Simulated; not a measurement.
# GePd at a changed volume: Quadrupolar parameters

The cell is a structure deposited in the COD, relaxed with PBE at fixed cell and then changed (volume scaled by 0.98, ions relaxed).

Space group Pnma (No. 62); a = 5.7432, b = 3.4576, c = 6.2170 Å.

| site | Wyckoff | site symmetry | x | y | z |
| --- | --- | --- | --- | --- | --- |
| Ge | 4c | .m. | 0.8182 | 0.7500 | 0.5754 |
| Pd | 4c | .m. | 0.9929 | 0.7500 | 0.1877 |

One atom of each set is listed.

Method: Kohn–Sham DFT, PBE, plane waves and PAW, scalar-relativistic, 420 eV cutoff, Γ-centred 8×13×8 k-points, Fermi–Dirac smearing 0.05 eV.

V_zz is the principal component of the electric field gradient with the largest magnitude, η = (V_xx − V_yy)/V_zz and C_Q = eQV_zz/h.

⁷³Ge: I = 9/2, Q = -196.0 mb; ¹⁰⁵Pd: I = 5/2, Q = 660.0 mb. Quadrupole moments are those of Pyykkö's year-2017 table.

```
site  atoms                               first shell  V_xx, V_yy, V_zz (10²¹ V/m²)     η  C_Q (MHz)
  Ge      4       6 Pd at 2.48–2.61 Å, 2 Ge at 2.87 Å             2.47, 3.60, -6.07  0.19       28.8
  Pd      4  6 Ge at 2.48–2.61 Å, 4 Pd at 2.91–2.97 Å           -0.006, -1.92, 1.92  0.99       30.7
```

With no gap above 0.1 eV, as in a metal, the gradients can converge slowly in k. Without spin–orbit coupling (the program notes it for Pd) the gradients can shift by some per cent, and by up to a factor of two, as the program warns. With these PAW files V_zz is typically within 2 to 3 % of all-electron values, but misses above 10 % occur on Pd. At this changed cell the PBE pressure is 11 GPa. Where η is near 1 the sign of V_zz means little.

The relaxation (2 steps) took 2.1 min of wall time (2.1 min of CPU time) and 1.5 GiB at its peak, on 1 thread of Intel Xeon Platinum 8488C (Sapphire Rapids) (x86_64; 16 cores open to the job, memory cap 3.0 GiB, no GPU), a shared host with a load of 0.5 a core.
